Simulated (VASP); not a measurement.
# VASP inputs for BeS (distorted zincblende)

INCAR

```
LREAL = .FALSE.
PREC = Accurate
LASPH = .TRUE.
METAGGA = R2SCAN
LWAVE = .FALSE.
NELM = 120
NBANDS = 11
LCHARG = .FALSE.
ALGO = Normal
ENCUT = 520
SIGMA = 0.02
NSW = 0
ISIF = 2
ISMEAR = -1
EDIFF = 1E-7
IBRION = -1
```

KPOINTS

```
KPOINTS created by Atomic Simulation Environment
0
Gamma
8 8 8
0 0 0
```

POSCAR

```
Be S
 1.0000000000000000
     0.0824000000000000    2.4256000000000002    2.3858000000000001
     2.5497000000000001    0.0215000000000000    2.4466999999999999
     2.5251000000000001    2.4619000000000000    0.0460000000000000
 Be  S
   1   1
Cartesian
  4.9317596100000003  2.4974359699999997  2.5254662600000000
  1.2409270500000000  1.3596297700000000  1.1834631400000000
```

VASP ran with the recommended PBE PAW datasets (8 valence electrons in the cell).

**Question.** What does this run give?

**Answer.** gap between bands v and c on the k mesh 3.01 eV; least direct gap on the k mesh 5.37 eV; pressure 1.9 GPa; largest force 1.80 eV/Å.

The r2SCAN single point behind this (2 atoms in its input) needed 2.5 min of wall time on one MPI rank of Intel Xeon 6975P-C. Command: `mpirun -np 1 vasp_std`. The host was shared with other jobs, which can slow a run.
